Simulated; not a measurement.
Two structures of BeTe were relaxed with r2SCAN in a PAW code, without spin polarisation or spin-orbit coupling; one or both may be hypothetical. The NiAs type (P6_3/mmc) cell is metallic, which makes its energy uncertain on these meshes, by up to tens of meV an atom.

- zincblende (F-43m): it is cubic, F-43m (No. 216); a = 5.657 Å in the conventional setting, 22.63 Å³ an atom. Be has 4 Te at 2.45 Å; Te has 4 Be at 2.45 Å.
- NiAs type (P6_3/mmc): the symmetry is P6_3/mmc (No. 194, hexagonal); conventional cell a = 3.864 Å, c = 6.003 Å, 19.40 Å³ an atom. Around Be lie 6 Te at 2.69 Å; around Te lie 6 Be at 2.69 Å.

The second lies 565 meV an atom above the first.

**Which of the two does pressure favour?** The denser one, NiAs type (P6_3/mmc): its volume is smaller by 22.63 − 19.40 = 3.23 Å³ an atom (14.3 %), so its enthalpy H = E + PV rises more slowly.

**Estimate the pressure at which their enthalpies meet, taking both as rigid.** P ≈ ΔE/ΔV = 565 meV/3.23 Å³ = 174.9 meV/Å³, and 1 meV/Å³ is 0.16022 GPa: P ≈ 28.0 GPa. It is an estimate: the open phase usually compresses more, which shrinks ΔV and raises the pressure, and barriers, vibrations and other phases are left out.

**What does the energy difference amount to in temperature?** ΔE/k_B = 565/0.08617 = 6557 K, or 21.9 times k_B T at 300 K (a scale, not a transition temperature); as a molar quantity, 54.5 kJ per mole of atoms.

Cost: 9 timed runs behind this (inputs of 2 to 4 atoms) took 1.1 to 48 s of wall time each (median 7.1 s), on 2 to 4 threads of Arm Neoverse N1 or Arm Neoverse V1. Of these: r2SCAN single point (2 runs), 1.5 to 17 s each; r2SCAN relaxation (2 runs), 3.7 to 48 s each. Each time covers all that its run computed. The hosts were shared, and the program was a development build.
